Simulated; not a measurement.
The calculation used an electronic-structure code, DFT PBE, scalar-relativistic, plane waves, PAW. Settings: cutoff 420 eV, Γ-centred meshes spaced at most about 0.3 Å⁻¹, and about 0.25 Å⁻¹ or finer for metals (2π included), Gaussian smearing. No spin polarisation in the final relaxations.

Temperature and zero-point effects are left out. All come from trial cells, and lower structures may exist.

**Question.** Order these relaxed structures of KHfAs by energy, lowest first, with the energy over the lowest of them.
A. Space group P-6m2 (No. 187), hexagonal, a = 5.309 Å, c = 2.949 Å. K is surrounded by 2 K at 2.95 Å, 3 Hf at 3.06 Å and 6 As at 3.40 Å; around Hf lie 2 Hf at 2.95 Å, 3 K at 3.06 Å and 6 As at 3.40 Å; As is surrounded by 2 As at 2.95 Å, 6 Hf at 3.40 Å and 6 K at 3.40 Å.
B. Space group P6_3/mmc (No. 194), hexagonal, a = 4.509 Å, c = 12.187 Å. K has 6 As at 4.01 Å, 6 Hf at 4.01 Å and 6 K at 4.51 Å; Hf has 3 As at 2.60 Å and 6 K at 4.01 Å; around As lie 3 Hf at 2.60 Å and 6 K at 4.01 Å.
C. Space group P4/mmm (No. 123), tetragonal, a = 4.654 Å, c = 5.091 Å. Around K lie 4 As at 3.29 Å; Hf has 2 As at 2.55 Å; around As lie 2 Hf at 2.55 Å and 4 K at 3.29 Å.
D. Space group P-6m2 (No. 187), hexagonal, a = 4.520 Å, c = 5.829 Å. Around K lie 6 As at 3.91 Å and 6 Hf at 3.91 Å; Hf has 3 As at 2.61 Å and 6 K at 3.91 Å; around As lie 3 Hf at 2.61 Å and 6 K at 3.91 Å.

**Answer.** D (0 meV/atom), B (16 meV/atom), C (326 meV/atom), A (705 meV/atom). Forms: D P-6m2; B P6_3/mmc; C P4/mmm; A P-6m2. Counting As atoms around Hf and K (those within 1.25 times the shortest such distance or 1.15 times the sum of covalent radii; the shortest distance is added where it is long for a bond): D has K 6 from 3.9 Å, Hf 3; B has K 6 from 4.0 Å, Hf 3; C has K 4, Hf 2; A has K 6, Hf 6.

Spin–orbit coupling, which can matter for Hf, is left out. Cells relaxed within their symmetry can be saddle points. Some candidate types were left out of the draw beforehand, so a known form may be missing.

Time and hardware: 4 of the runs behind this (PBE cell relaxation; inputs of 3 to 6 atoms) took 32 to 84 s of wall time each, on one thread of AMD EPYC 9R14 (Zen 4). Launch command: `dft run input.yaml --threads 1 --pin off --max-ram 2560MiB --backend cpu --events-out ev --progress --plain --runs-dir out`. The hosts were shared, so the times are rough. The program was a development build.
